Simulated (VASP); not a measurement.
Y (an interface model):

```
Y
1.0
     3.64472    0.00000    0.00000
    -1.82236    3.15642    0.00000
     0.00000    0.00000   22.81860
Y
8
Direct
  0.00000 0.00000 0.00046
  0.33333 0.66667 0.12500
  0.00000 0.00000 0.24954
  0.33333 0.66667 0.37500
  0.66667 0.33333 0.50046
  0.33333 0.66667 0.62500
  0.66667 0.33333 0.74954
  0.33333 0.66667 0.87500
```

The cell was built by a generator and needn't be a form met in nature.

Base run:

```yaml
Program: VASP 6.6.1
Functional: PBE
Potentials_or_basis: VASP PAW PBE potentials, release 64 (Y_sv)
Cutoff: 520 eV
k_mesh: 15 × 15 × 4
Occupations: methfessel-paxton, width 0.1 eV
Spin: no spin polarisation
```

Its results: band gap on the k mesh none (metal or under the smearing width); pressure -0.3 GPa.

Problem. The run is repeated on the same cell with these changes: occupations from methfessel-paxton, width 0.1 eV to gaussian, width 0.6 eV. What comes out?

Solution. Band gap on the k mesh none (metal or under the smearing width); pressure 0.4 GPa.

Not every run made on this cell is shown here.

Cost: of two timed runs behind this (PBE single point; inputs of 8 atoms), the shorter took 14 min of wall time and the longer 23 min, on 2 MPI ranks of AMD EPYC 7R13 (Zen 3). Launch command: `mpirun -np 2 vasp_std > vasp.out`. The hosts were shared with other jobs.
